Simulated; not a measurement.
Computed with an electronic-structure code, DFT PBE, scalar-relativistic, plane waves, PAW. All cells share a 420 eV cutoff and Γ-centred k meshes spaced about 0.3 Å⁻¹ or finer (0.25 for metals, 2π included). No spin polarisation.

All energies are static (0 K, no zero-point motion).

Compare these two cells of CsRu₄, each relaxed at this level.

A.

Space group I4/mmm (No. 139). a = 4.421 Å, b = 4.421 Å, c = 12.961 Å, α = 90.00°, β = 90.00°, γ = 90.00°
```
atom  site  symmetry       x       y       z
  Cs    2a     4/mmm  0.0000  0.0000  0.0000
  Ru    4e       4mm  0.0000  0.0000  0.3254
  Ru    4d      -4m2  0.5000  0.0000  0.2500
```

B.

Space group P-3m1 (No. 164). a = 2.917 Å, b = 2.917 Å, c = 12.108 Å, α = 90.00°, β = 90.00°, γ = 120.00°
| atom | site | symmetry | x | y | z |
| --- | --- | --- | --- | --- | --- |
| Cs | 1a | -3m. | 0.0000 | 0.0000 | 0.0000 |
| Ru | 2d | 3m. | 0.3333 | 0.6667 | 0.7484 |
| Ru | 2d | 3m. | 0.3333 | 0.6667 | 0.4161 |

Task: Which would you expect to be lower, and how large is the difference?

Result: A is lower, by 46 meV/atom. A has space group I4/mmm (No. 139), 25.3 Å³/atom and no gap on its mesh; B has space group P-3m1 (No. 164), 17.8 Å³/atom and no gap. Counting all near atoms (those within 1.25 times the shortest distance at each site; a plus sign parts nearer from farther groups; a slash parts the counts of unlike sites), A has Cs 22, Ru 4 and B has Cs 6+6, Ru 3+6/6+6. The lower one is the more open, so pressure narrows the difference. Even the lower one lies +0.98 eV/atom against the reference forms of the elements (uncorrected), so neither is stable at this level. In A, Cs has 16 Ru at 3.86–3.92 Å, 2 Ru at 4.22 Å and 4 Cs at 4.42 Å; Ru on a site of symmetry 4mm is surrounded by 4 Ru at 2.42 Å, 4 Ru at 3.69 Å, 4 Cs at 3.86 Å and 1 Cs at 4.22 Å; Ru on a site of symmetry -4m2 is surrounded by 4 Ru at 2.42 Å, 4 Ru at 3.13 Å and 4 Cs at 3.92 Å. In B, around Cs lie 6 Cs at 2.92 Å, 6 Ru at 3.48 Å, 6 Ru at 4.54 Å and 6 Cs at 5.05 Å; Ru on its first site has 3 Ru at 2.61 Å, 6 Ru at 2.92 Å and 3 Cs at 3.48 Å; Ru on its second site is surrounded by 6 Ru at 2.61–2.64 Å and 6 Ru at 2.92 Å. Both come from trial cells of a structure search, whose lowest cell (P-3m1, 25.9 Å³/atom) lies 96 meV/atom below the lower of the two.

Trial moments fell under 0.15 μB along the way in I4/mmm and P-3m1; another start might hold them. Cells relaxed within their symmetry can be saddle points. Some candidate types were left out of the draw beforehand, so a known form may be missing.

Wall-clock times with 5 atoms in the input, where recorded: PBE single point (2 runs), 14 to 36 s each on one thread; PBE cell relaxation (3 runs), 65 s to 1.7 min each on 1 to 4 threads. They ran on Arm Neoverse V2. Launch command of the longest: `dft run input.yaml --threads 1 --pin off --max-ram 2560MiB --backend cpu --events-out ev --progress --plain --runs-dir out`. This isn't a like-for-like benchmark. The hosts were shared, so the times are rough. The program was a development build.
